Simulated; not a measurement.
Theory: DFT PBE, scalar-relativistic, plane waves, PAW. All cells share a 420 eV cutoff and Γ-centred k meshes spaced about 0.3 Å⁻¹ or finer (0.25 for metals, 2π included). No spin polarisation.

All energies are static (0 K, no zero-point motion).

Two forms of MgGe₅N were relaxed alike.

A.

```yaml
crystal:
  lattice:
    - [5.76367, 0.00000, 0.00000]
    - [-2.88183, 4.99148, 0.00000]
    - [0.00000, 0.00000, 4.30100]
  atoms:
    - { symbol: Mg, position: [0.00000, 0.00000, 0.50000] }
    - { symbol: Ge, position: [0.64018, 0.00000, 0.00000] }
    - { symbol: Ge, position: [0.00000, 0.64018, 0.00000] }
    - { symbol: Ge, position: [0.35982, 0.35982, 0.00000] }
    - { symbol: Ge, position: [0.33333, 0.66667, 0.50000] }
    - { symbol: Ge, position: [0.66667, 0.33333, 0.50000] }
    - { symbol: N, position: [0.00000, 0.00000, 0.00000] }
```

B.

```yaml
crystal:
  lattice:
    - [2.13800, -4.81948, 0.00000]
    - [2.13800, 4.81948, 0.00000]
    - [-0.74393, 0.00000, 6.03061]
  atoms:
    - { symbol: Mg, position: [0.00000, 0.00000, 0.00000] }
    - { symbol: Ge, position: [0.37393, 0.70627, 0.26391] }
    - { symbol: Ge, position: [0.29373, 0.62608, 0.73609] }
    - { symbol: Ge, position: [0.62608, 0.29373, 0.73609] }
    - { symbol: Ge, position: [0.70627, 0.37393, 0.26391] }
    - { symbol: Ge, position: [0.00000, 0.00000, 0.50000] }
    - { symbol: N, position: [0.50000, 0.50000, 0.00000] }
```

Question: Which form is favoured at zero pressure, and by what margin per atom?

Answer: A is lower, by 65 meV/atom. A has space group P-62m (No. 189), 17.7 Å³/atom and no gap on its mesh; B has space group C2/m (No. 12), 17.8 Å³/atom and no gap. Counting Ge or Mg atoms around N (for each partner element, those within 1.25 times its shortest distance or 1.15 times the sum of covalent radii, where it is the nearest in units of that sum or under 1.3; a plus sign parts groups by distance over the sum of covalent radii), A has N 5 and B has N 2+4. Even the lower one lies +0.20 eV/atom against the reference forms of the elements (uncorrected), so neither is stable at this level. In A, Mg has 2 N at 2.15 Å, 6 Ge at 2.99 Å and 6 Ge at 3.33 Å; Ge on a site of symmetry m2m is surrounded by 1 N at 2.07 Å and 4 Ge at 2.84 Å; N has 3 Ge at 2.07 Å and 2 Mg at 2.15 Å; 1 more site not described. In B, Mg is surrounded by 2 N at 2.14 Å and 10 Ge at 3.04–3.13 Å; Ge on a site of symmetry 1 has 1 N at 2.26 Å, 4 Ge at 2.68–2.93 Å, 2 Mg at 3.09–3.13 Å, 3 Ge at 3.18–3.28 Å, 2 Ge at 3.54–3.58 Å and 1 Mg at 3.59 Å; N is surrounded by 2 Mg at 2.14 Å, 4 Ge at 2.26 Å and 2 Ge at 3.49 Å; 1 more site not described. Both come from trial cells of a structure search, whose lowest cell (P-6m2, 18.5 Å³/atom) lies 80 meV/atom below the lower of the two.

Cells relaxed within their symmetry can be saddle points. Some candidate types were left out of the draw beforehand, so a known form may be missing.

Run times: 3 of the runs behind this (PBE cell relaxation; inputs of 7 atoms) took 3.5 to 6.2 min of wall time each, on one thread of Arm Neoverse V1. Launch command: `dft run input.yaml --threads 1 --pin off --max-ram 2560MiB --backend cpu --events-out ev --progress --plain --runs-dir out`. The hosts were shared, so the times are rough. The program was a development build.
